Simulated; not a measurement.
An input:

```yaml
crystal:
  lattice:
    - [0.0, 3.1857405665, 3.1857405665]
    - [3.1857405665, 0.0, 3.1857405665]
    - [3.1857405665, 3.1857405665, 0.0]
  atoms:
    - { symbol: Hf, position: [0.125, 0.125, 0.125] }
    - { symbol: Hf, position: [0.875, 0.875, 0.875] }
hamiltonian:
  xc: pbe
  pseudopotentials:
    kind: paw
    paw:
      Hf: "pseudopotentials/Hf.paw"
basis:
  ecutwfc: 420
  fft_grid_basis: typed
kpoints:
  mp_grid: { grid: [9, 9, 9], shift: [0, 0, 0] }
magnetization:
  spin_polarized: false
scf:
  occupations: { method: fermi_dirac, width: 0.1 }
  lower_state_search: "off"
output:
  stress: true
```

and its output:

```
Engine: dft, x86_64-unknown-linux-gnu
Pseudopotentials: kind: paw
Pseudopotential: Hf, paw, valence charge 26, recommended cutoff 420 eV (normal) 
Functional definition: PBE
  parameter kappa = 0.804
  parameter beta = 0.06672455060314922
  exchange = pbe_x(kappa = kappa, mu = beta*pi^2/3)
  correlation = pbe_c(beta = beta)
Crystal: 2 atoms, lattice volume = 64.664 Å³
Basis set: ecut = 420 eV, 1243 PW (Γ)
Bands: 32, of which v1, the nominal top of the filled ones, is band 26 counted from 1 (25 counted from 0)
Symmetry: 48 space group operations
Space group: Fd-3m (ITA 227), of the structure as read, at distance tolerance 4.0e-5 Å
k-points: 35 of 729
Non-local potential: Hf, projectors of the file, l = 0: 3, l = 1: 2, l = 2: 2, l = 3: 3
PAW form: soft (Blöchl's): semilocal exchange-correlation on the pseudo side does not see the compensation charge
PAW one-centre angular grid: Hf, 590 points (default); XC on 64 Gauss nodes
Initial density: superposition of atomic densities (neutral atoms: chi_scale 0, normalization atom), corrected by the library's trained network
Initial wavefunctions: pseudopotential atomic-orbital guess
Functional: x = pbe(κ = 0.804, μ = 0.2195149727645171), c = pbe(β = 0.06672455060314922)
SCF iter   1: F=—  HF=-31437.385756 eV  |F-HF|=—  |Δ(HF+E_count)|=         —  Δρ=6.36e-3  dr2=3.21e-2  ethr=1.77e-3  ⟨swp⟩=4.6  Hψ=3677  notcnv=0
SCF iter   2: F=—  HF=-31437.375812 eV  |F-HF|=—  |Δ(HF+E_count)|=   9.94e-3  Δρ=1.92e-3  dr2=1.72e-3  ethr=6.16e-5  ⟨swp⟩=2.0  Hψ=1574  notcnv=0
SCF iter   3: F=—  HF=-31437.377319 eV  |F-HF|=—  |Δ(HF+E_count)|=   1.51e-3  Δρ=1.42e-3  dr2=1.09e-3  ethr=3.30e-6  ⟨swp⟩=2.0  Hψ=2040  notcnv=0
SCF iter   4: F=—  HF=-31437.376329 eV  |F-HF|=—  |Δ(HF+E_count)|=   9.89e-4  Δρ=4.85e-4  dr2=7.65e-5  ethr=2.09e-6  ⟨swp⟩=2.0  Hψ=2043  notcnv=0
SCF iter   5: F=—  HF=-31437.376359 eV  |F-HF|=—  |Δ(HF+E_count)|=   2.97e-5  Δρ=1.39e-4  dr2=5.10e-6  ethr=1.47e-7  ⟨swp⟩=2.5  Hψ=2305  notcnv=0
SCF iter   6: F=—  HF=-31437.376365 eV  |F-HF|=—  |Δ(HF+E_count)|=   5.31e-6  Δρ=3.14e-5  dr2=2.05e-7  ethr=9.81e-9  ⟨swp⟩=2.0  Hψ=2038  notcnv=0
SCF iter   7: F=-31437.376365 eV  HF=-31437.376365 eV  |F-HF|=1.98e-9  |Δ(HF+E_count)|=   4.24e-7  Δρ=3.84e-6  dr2=5.24e-9  ethr=1.92e-10  ⟨swp⟩=4.5  Hψ=4143  notcnv=0
SCF 1 converged in 7 iterations: F = -31437.376365 eV  dr2 = 5.24e-9
SCF converged after 7 iterations
Free energy (F): -31437.376365 eV
Harris-Foulkes:  -31437.376365 eV  (|F-HF|=1.98e-9)
Internal energy: -31437.217363 eV  (E = F + TS)
E sigma→0 (E₀):  -31437.296864 eV
Entropy (-TS):   -0.159002 eV (-79.501 meV/atom)
Fermi energy:    12.307953 eV
--- Per-component energies (eV) ---
  E_band       = -317.572764
  E_kinetic    = 854.932201
  E_local      = -13243.307629  (includes V_loc(G=0)·N_el)
  E_nonlocal   = -2487.741826
  E_hartree    = 6126.049124
  E_xc         = -599.644782
  E_vxc        = -531.327167  (∫ρ·V_xc dr)
  E_paw        = -13857.713792  (= ΣΔE_a)
  E_vpaw       = 2837.781078  (= ΣTr[D̂ρ^β])
  E_aug_tail   = -0.000003  (compensation charges beyond the density's cutoff)
  E_ewald      = -8229.790657
  E_smearing   = -0.159002  (= −TS)
  E_closure    = 0.000000  (closes the sum)
  Σ components = -31437.376365   (vs F -31437.376365, Δ=0.00e0)
--- Stress (GPa, compression-positive) ---
        2.577115       0.000000       0.000000
       -0.000000       2.577115       0.000000
       -0.000000      -0.000000       2.577115
  P = ⅓ Tr σ = 2.5771 GPa (25.771 kbar)
```

Launched by

```sh
dft run input.yaml --threads 1 --pin off --max-ram 3584MiB --backend cpu --events-out ev --progress --plain --runs-dir out
```

On 1 thread of Intel(R) Xeon(R) Platinum 8259CL CPU @ 2.50GHz (Skylake/Cascade Lake) (shared host) this took about 5.5 s of wall time and 4.9 s of CPU time.
